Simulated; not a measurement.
**ZrRuSi (ZrNiAl type): a short molecular-dynamics run**

Aim: set a supercell of ZrRuSi (ZrNiAl type) with 9 atoms in motion for 30 steps of 1.5 fs under a Langevin thermostat at 300 K, and follow temperature, energy and positions.

Program: an electronic-structure code. Level of theory: DFT PBE, scalar-relativistic, plane waves, PAW. These are calculated values, not measurements.

## (1) The starting structure

The cell holds 9 atoms (Ru3Si3Zr3): a = 6.732 Å, b = 6.732 Å, c = 3.764 Å, α = 90.00°, β = 90.00°, γ = 120.00°.

As a file:

```
CELL_PARAMETERS angstrom
6.73243 0.00000 0.00000
-3.36622 5.83046 0.00000
0.00000 0.00000 3.76404
ATOMIC_POSITIONS crystal
Zr 0.59024 0.00000 0.50000
Zr 0.00000 0.59024 0.50000
Zr 0.40976 0.40976 0.50000
Ru 0.33333 0.66667 0.00000
Ru 0.66667 0.33333 0.00000
Ru 0.00000 0.00000 0.50000
Si 0.24820 0.00000 0.00000
Si 0.00000 0.24820 0.00000
Si 0.75180 0.75180 0.00000
```

It repeats 1×1×1 times the cell relaxed before (16.417 Å³/atom at 0.01 GPa).

## (2) Molecular dynamics

File input.yaml:

```yaml
crystal:
  lattice:
    - [6.7324306498, 0.0, 0.0]
    - [-3.3662153249, 5.8304559719, 0.0]
    - [0.0, 0.0, 3.7640448453]
  atoms:
    - { symbol: Zr, position: [0.5902377569, 0.0, 0.5] }
    - { symbol: Zr, position: [0.0, 0.5902377569, 0.5] }
    - { symbol: Zr, position: [0.4097622431, 0.4097622431, 0.5] }
    - { symbol: Ru, position: [0.3333333333, 0.6666666667, 0.0] }
    - { symbol: Ru, position: [0.6666666667, 0.3333333333, 0.0] }
    - { symbol: Ru, position: [0.0, 0.0, 0.5] }
    - { symbol: Si, position: [0.2481973864, 0.0, 0.0] }
    - { symbol: Si, position: [0.0, 0.2481973864, 0.0] }
    - { symbol: Si, position: [0.7518026136, 0.7518026136, 0.0] }
basis:
  ecutwfc: 420
  ecutrho_ratio: 4
kpoints:
  mp_grid: { grid: [3, 3, 4] }
hamiltonian:
  xc: pbe
scf:
  occupations: { method: gaussian, width: 0.05 }
output:
  forces: true
  stress: true
  eigenvalues: true
md:
  timestep: 1.5
  n_steps: 30
  ensemble: nvt_langevin
  temperature: 300
  initial_velocities: maxwell_boltzmann
  seed: 983798
```

The run is started by

```bash
$ dft run input.yaml --threads 8 --pin off --max-ram 12288MiB --backend cpu --events-out ev --progress --plain --runs-dir out
```

The program printed (excerpt; [...] marks lines left out):

```text
Warning: md: disabling space-group detection — thermal motion breaks the input geometry's symmetry, so no spatial operation reduces the k-mesh or symmetrises the density; time reversal is kept, so that k and −k are solved as one point where they differ and the mesh holds both, and exact [...]
Warning: output.stress: scf.convergence.dr2_threshold = 9e-9 eV (the default of an md: trajectory) is looser than the 9e-10 eV advised for a printed stress (1e-10 eV for each atom of the cell: 9). What an SCF threshold leaves in a stress goes as its square root, and in the free energy as [...]
Warning: RAYON_NUM_THREADS=8 ignored (pool sized by the plan → 8); use --threads N
[...]
Pseudopotentials: kind: paw
Pseudopotential: Zr, paw, valence charge 12, recommended cutoff 420 eV (normal), Zr.paw
Pseudopotential: Ru, paw, valence charge 16, recommended cutoff 420 eV (normal), Ru.paw
Pseudopotential: Si, paw, valence charge 4, recommended cutoff 420 eV (normal), Si.paw
Functional definition: PBE
[...]
Crystal: 9 atoms, lattice volume = 147.751 Å³
Basis set: ecut = 420 eV, 2881 PW (Γ), exchange–correlation on 96×96×54 points (8 copies of the dense FFT grid, shifted against one another)
Bands: 58, of which v1, the nominal top of the filled ones, is band 48 counted from 1 (47 counted from 0)
Symmetry: 1 space group operations
k-points: 19 of 36 (time reversal used)
[...]
SCF iter   1: F=—  HF=-32101.439263 eV  |F-HF|=—  |Δ(HF+E_count)|=         —  Δρ=7.27e-3  dr2=1.44e-1  ethr=1.77e-3  ⟨swp⟩=6.0  Hψ=3760  notcnv=0  defer=7
[...]
md step     0: t =     0.00 fs  T =   266.7 K  F+E_penalty+E_count = -32101.41932565 eV  E_kin = 0.310224 eV  P_inst = 0.3442 GPa  (8 SCF iters)
[...]
md step     1: t =     1.50 fs  T =   229.6 K  F+E_penalty+E_count = -32101.41864466 eV  E_kin = 0.267149 eV  P_inst = 0.3322 GPa  (6 SCF iters)
[...]
SCF iter   4: F=—  HF=-32101.416313 eV  |F-HF|=—  |Δ(HF+E_count)|=   1.24e-5  Δρ=2.28e-5  dr2=6.47e-7  ethr=2.38e-8  ⟨swp⟩=2.0  Hψ=1461  notcnv=0
```

## (3) The log goes on: molecular dynamics, nvt_langevin, 300 K

The log, continued (excerpt; [...] marks lines left out):

```text
SCF iter   5: F=—  HF=-32101.416314 eV  |F-HF|=—  |Δ(HF+E_count)|=   6.37e-7  Δρ=6.32e-6  dr2=6.92e-8  ethr=6.74e-10  ⟨swp⟩=2.0  Hψ=2014  notcnv=0
[...]
md step     2: t =     3.00 fs  T =   215.3 K  F+E_penalty+E_count = -32101.41631388 eV  E_kin = 0.250451 eV  P_inst = 0.3446 GPa  (6 SCF iters)
[...]
md step     9: t =    13.50 fs  T =   224.8 K  F+E_penalty+E_count = -32101.37112999 eV  E_kin = 0.261498 eV  P_inst = 0.5832 GPa  (4 SCF iters)
[...]
md step    16: t =    24.00 fs  T =   189.8 K  F+E_penalty+E_count = -32101.29219362 eV  E_kin = 0.220816 eV  P_inst = 0.8511 GPa  (4 SCF iters)
[...]
md step    23: t =    34.50 fs  T =   163.0 K  F+E_penalty+E_count = -32101.22963449 eV  E_kin = 0.189567 eV  P_inst = 1.0625 GPa  (4 SCF iters)
[...]
E sigma→0 (E₀):  -32101.184221 eV
Entropy (-TS):   -0.005312 eV (-0.590 meV/atom)
Fermi energy:    16.021579 eV
[...]
--- Forces (eV/Å), atoms counted from 1 ---
  atom   1  Zr    -0.47818224    -0.39740585    -0.43222319
  atom   2  Zr     0.62354961     0.17259475     0.41073171
  atom   3  Zr    -0.22383728     0.24924014     0.23083688
  atom   4  Ru     0.28773914     0.59224627     0.47910682
  atom   5  Ru     0.05553620    -0.49111796     0.27600353
  atom   6  Ru     0.75150418     0.22612401    -0.33721252
  atom   7  Si    -0.05090898    -0.25063909    -0.38994173
  atom   8  Si    -0.12544573     0.22610060     0.16219932
[...]
--- Stress (GPa, compression-positive) ---
       -0.879413      -0.267646       0.160915
       -0.267646       1.688352       0.499537
        0.160915       0.499537       2.506311
  P = ⅓ Tr σ = 1.1051 GPa (11.051 kbar)
--- Band table (eV; the first three rows and the last of 19) ---
[...]
--- MD trajectory: 30 steps, t = 0.0 → 45.0 fs ---
  final state: T = 116.7 K   F+E_penalty+E_count = -32101.18687677 eV   E_kin = 0.135771 eV
```

It took 1.8 min on 8 threads of an x86-64 CPU, shared host; peak memory 0.87 GiB.

## (4) Frames and traces

The trajectory, every 2 steps (energies from step 0); msd is the mean square displacement from the start, the centre of mass held:

```csv
time (fs),T (K),potential energy change (meV/atom),pressure (GPa),msd Si (Å²),msd Ru (Å²),msd Zr (Å²)
0.0,267,0.0,0.3,0.000,0.000,0.000
3.0,215,0.3,0.3,0.000,0.000,0.000
6.0,181,1.3,0.4,0.001,0.000,0.000
9.0,168,2.6,0.4,0.001,0.001,0.000
12.0,193,4.3,0.5,0.002,0.001,0.000
15.0,221,6.5,0.6,0.003,0.002,0.001
18.0,187,9.1,0.7,0.004,0.002,0.001
21.0,165,11.6,0.7,0.005,0.003,0.001
24.0,190,14.1,0.9,0.007,0.004,0.002
27.0,224,16.5,1.0,0.008,0.005,0.002
30.0,187,18.6,1.0,0.008,0.005,0.003
33.0,179,20.4,1.0,0.009,0.006,0.003
36.0,155,21.6,1.1,0.009,0.007,0.004
39.0,174,22.9,1.1,0.009,0.008,0.004
42.0,159,24.6,1.2,0.009,0.009,0.005
45.0,117,25.8,1.2,0.009,0.009,0.005
```

time (fs), T (K) and a bar:
```
      0.0        267 ##############################
      1.5        230 #######################
      4.5        197 ################
      6.0        181 #############
      7.5        174 ###########
     10.5        201 #################
     12.0        193 ###############
     13.5        225 ######################
     15.0        221 #####################
     18.0        187 ##############
     19.5        190 ###############
     21.0        165 ##########
     24.0        190 ###############
     25.5        178 ############
     27.0        224 #####################
     30.0        187 ##############
     31.5        182 #############
     33.0        179 ############
     34.5        163 #########
     37.5        147 ######
     39.0        174 ###########
     40.5        177 ############
     43.5        136 ####
     45.0        117
```

## (5) Snapshots as a file

Positions (Å) and forces (eV/Å):

```xyz
9
Lattice="6.732 0.000 0.000 -3.366 5.830 0.000 0.000 0.000 3.764" Properties=species:S:1:pos:R:3:forces:R:3 pbc="T T T" time_fs=6.0 T=181 dE=0.0113
Zr    3.986   -0.002    1.895   -0.083   -0.021   -0.069
Zr   -1.996    3.442    1.883    0.088    0.026   -0.033
Zr    1.378    2.383    1.888   -0.003    0.097   -0.032
Ru   -0.009    3.877   -0.014    0.031    0.051    0.104
Ru    3.358    1.952   -0.009    0.162    0.019    0.060
Ru    0.006    0.002    1.890   -0.009   -0.039   -0.072
Si    1.674    0.022    0.016    0.041   -0.163   -0.095
Si   -0.820    1.430   -0.017   -0.148    0.125    0.202
Si    2.535    4.398    0.012   -0.080   -0.096   -0.064
9
Lattice="6.732 0.000 0.000 -3.366 5.830 0.000 0.000 0.000 3.764" Properties=species:S:1:pos:R:3:forces:R:3 pbc="T T T" time_fs=12.0 T=193 dE=0.0388
Zr    3.995    0.001    1.906   -0.194   -0.081   -0.102
Zr   -2.004    3.442    1.884    0.176    0.034   -0.038
Zr    1.375    2.378    1.890   -0.003    0.182   -0.015
Ru   -0.016    3.864   -0.027    0.060    0.115    0.209
Ru    3.350    1.959   -0.018    0.237    0.020    0.137
Ru    0.008    0.002    1.902    0.021   -0.050   -0.129
Si    1.672    0.031    0.037    0.127   -0.251   -0.215
Si   -0.814    1.415   -0.024   -0.242    0.250    0.339
Si    2.541    4.414    0.031   -0.183   -0.218   -0.188
9
Lattice="6.732 0.000 0.000 -3.366 5.830 0.000 0.000 0.000 3.764" Properties=species:S:1:pos:R:3:forces:R:3 pbc="T T T" time_fs=16.5 T=204 dE=0.0701
Zr    4.002    0.005    1.917   -0.296   -0.141   -0.140
Zr   -2.008    3.440    1.882    0.235    0.027   -0.030
Zr    1.374    2.375    1.890   -0.009    0.219    0.009
Ru   -0.021    3.850   -0.036    0.090    0.183    0.288
Ru    3.346    1.965   -0.027    0.266    0.003    0.216
Ru    0.006   -0.002    1.911    0.097   -0.025   -0.155
Si    1.673    0.032    0.055    0.179   -0.283   -0.330
Si   -0.811    1.405   -0.029   -0.299    0.338    0.435
Si    2.544    4.425    0.046   -0.263   -0.321   -0.294
9
Lattice="6.732 0.000 0.000 -3.366 5.830 0.000 0.000 0.000 3.764" Properties=species:S:1:pos:R:3:forces:R:3 pbc="T T T" time_fs=22.5 T=193 dE=0.1155
Zr    4.010    0.008    1.930   -0.420   -0.218   -0.196
Zr   -2.014    3.436    1.878    0.323    0.021    0.003
Zr    1.373    2.373    1.886   -0.024    0.231    0.049
Ru   -0.029    3.832   -0.044    0.153    0.246    0.366
Ru    3.342    1.974   -0.036    0.287   -0.047    0.303
Ru    0.000   -0.008    1.921    0.268   -0.001   -0.197
Si    1.683    0.027    0.071    0.171   -0.278   -0.423
Si   -0.807    1.386   -0.028   -0.358    0.484    0.493
Si    2.553    4.435    0.061   -0.400   -0.438   -0.398
9
Lattice="6.732 0.000 0.000 -3.366 5.830 0.000 0.000 0.000 3.764" Properties=species:S:1:pos:R:3:forces:R:3 pbc="T T T" time_fs=28.5 T=195 dE=0.1583
Zr    4.014    0.006    1.941   -0.504   -0.276   -0.259
Zr   -2.023    3.427    1.866    0.442    0.045    0.086
Zr    1.373    2.369    1.880   -0.071    0.234    0.085
Ru   -0.037    3.813   -0.052    0.196    0.316    0.421
Ru    3.340    1.985   -0.043    0.274   -0.147    0.357
Ru   -0.007   -0.018    1.929    0.456    0.084   -0.238
Si    1.695    0.023    0.077    0.130   -0.278   -0.440
Si   -0.808    1.371   -0.019   -0.373    0.560    0.432
Si    2.565    4.443    0.066   -0.550   -0.539   -0.446
9
Lattice="6.732 0.000 0.000 -3.366 5.830 0.000 0.000 0.000 3.764" Properties=species:S:1:pos:R:3:forces:R:3 pbc="T T T" time_fs=33.0 T=179 dE=0.1836
Zr    4.016    0.003    1.948   -0.538   -0.323   -0.298
Zr   -2.030    3.421    1.853    0.532    0.076    0.173
Zr    1.374    2.364    1.874   -0.128    0.252    0.115
Ru   -0.044    3.799   -0.057    0.235    0.388    0.447
Ru    3.342    1.991   -0.046    0.226   -0.234    0.360
Ru   -0.013   -0.023    1.930    0.551    0.148   -0.239
Si    1.701    0.019    0.083    0.101   -0.271   -0.482
Si   -0.817    1.368   -0.012   -0.318    0.521    0.346
Si    2.575    4.443    0.063   -0.659   -0.557   -0.423
9
Lattice="6.732 0.000 0.000 -3.366 5.830 0.000 0.000 0.000 3.764" Properties=species:S:1:pos:R:3:forces:R:3 pbc="T T T" time_fs=39.0 T=174 dE=0.2064
Zr    4.014    0.000    1.956   -0.528   -0.368   -0.353
Zr   -2.033    3.417    1.836    0.584    0.111    0.298
Zr    1.373    2.358    1.864   -0.172    0.258    0.169
Ru   -0.050    3.782   -0.064    0.268    0.500    0.461
Ru    3.345    2.000   -0.045    0.137   -0.369    0.321
Ru   -0.022   -0.029    1.931    0.649    0.198   -0.264
Si    1.708    0.015    0.085    0.056   -0.250   -0.498
Si   -0.833    1.371   -0.004   -0.228    0.398    0.231
Si    2.586    4.435    0.055   -0.766   -0.478   -0.366
9
Lattice="6.732 0.000 0.000 -3.366 5.830 0.000 0.000 0.000 3.764" Properties=species:S:1:pos:R:3:forces:R:3 pbc="T T T" time_fs=45.0 T=117 dE=0.2324
Zr    4.012   -0.003    1.966   -0.478   -0.397   -0.432
Zr   -2.034    3.412    1.821    0.624    0.173    0.411
Zr    1.375    2.352    1.854   -0.224    0.249    0.231
Ru   -0.055    3.767   -0.071    0.288    0.592    0.479
Ru    3.350    2.008   -0.044    0.056   -0.491    0.276
Ru   -0.031   -0.033    1.934    0.752    0.226   -0.337
Si    1.719    0.013    0.074   -0.051   -0.251   -0.390
Si   -0.849    1.377    0.000   -0.125    0.226    0.162
Si    2.595    4.422    0.056   -0.840   -0.327   -0.400
```

## (6) Results

```
                             quantity                            value
                               length               30 steps of 1.5 fs
     temperature, first and last step                    267 and 117 K
             temperature, second half    mean 172 K, from 117 to 224 K
        potential energy, second half      +20 meV/atom from the start
mean square displacement, second half  Si 0.008, Ru 0.006, Zr 0.003 Å²
```

**Reading.** Against a set 300 K the second half averages 172 K, going from 193 to 117 K over that half; 20 meV/atom has gone into potential energy, and a thermostat that acts over some 100 fs has not made it up in 45 fs. No atom gets farther than 0.12 Å from its start, with the drift of the whole removed, against a typical distance of 2.6 Å between sites at the start. 45 fs on 9 atoms is far too short and small for converged averages. The k-mesh is coarse, so small energy differences aren't converged.
